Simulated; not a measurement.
Wanted: the native input for a run.

* Task: relaxation of cell and atoms
* Functional: HSEsol
* Potentials or basis: built-in PAW
* Cutoff: 420 eV (not typed: the program's choice for these potentials)
* k mesh: 5 × 5 × 5
* Occupations: fermi-dirac, width 0.05 eV
* Spin: no spin polarisation

BIr:

```
CELL_PARAMETERS angstrom
2.73593 0.00000 0.00000
0.00000 2.73593 0.00000
0.00000 0.00000 2.73593
ATOMIC_POSITIONS crystal
B 0.50000 0.50000 0.50000
Ir 0.00000 0.00000 0.00000
```

The cell was built by a generator and needn't be a form met in nature.

One way to write it, as run:

input

```
crystal:
  lattice:
    - [2.73593, 0.0, 0.0]
    - [0.0, 2.73593, 0.0]
    - [0.0, 0.0, 2.73593]
  atoms:
    - { symbol: B, position: [0.5, 0.5, 0.5] }
    - { symbol: Ir, position: [0.0, 0.0, 0.0] }
hamiltonian:
  xc:
    exchange: hjs_pbesol
    correlation: pbesol
    exx: { coeff: 0.25, omega: 0.207 }
  pseudopotentials: { kind: paw }
kpoints:
  mp_grid: { grid: [5, 5, 5] }
scf:
  occupations: { method: fermi_dirac, width: 0.05 }
output:
  forces: true
  stress: true
  eigenvalues: true
relax:
  f_tol: 0.01
  max_steps: 40
  cell: { stress_tol: 0.05 }
```

Results of the run:

| Property | Result |
| --- | --- |
| Relaxed volume | 9.87 Å³/atom |
| Relaxed cell | a = 2.702 Å, b = 2.702 Å, c = 2.702 Å, α = 90.00°, β = 90.00°, γ = 90.00° |
| Space group after relaxing (to 0.05 Å) | Pm-3m (No. 221) |
| Energy gained by relaxing | 16.3 meV/atom |
| Ionic steps | 5 |
| Pressure after relaxing | 0.0 GPa |
| Band gap on the k mesh | 1.38 eV, indirect (least direct gap 1.77 eV) |

Caveat: the k mesh is coarse (spacing up to 0.46 Å⁻¹), so the values aren't converged, least of all with exact exchange; odd divisions of the mesh miss points on the zone boundary, where band edges often lie, so the gap on the mesh can be too wide; the plane-wave basis is chosen anew once the cell has moved, so the energies of steps on either side of that aren't comparable; spin-orbit coupling is left out, which moves the levels of the heavy elements; the PAW data sets come from PBE, with cores solved anew for the run's functional, which leaves a small shift of forces and pressure.

It took 32 s on 1 × NVIDIA H100 80GB HBM3 with 2 threads of AMD EPYC 7R13 Processor (Zen 3), with other jobs on the host, peak memory 1.6 GiB.
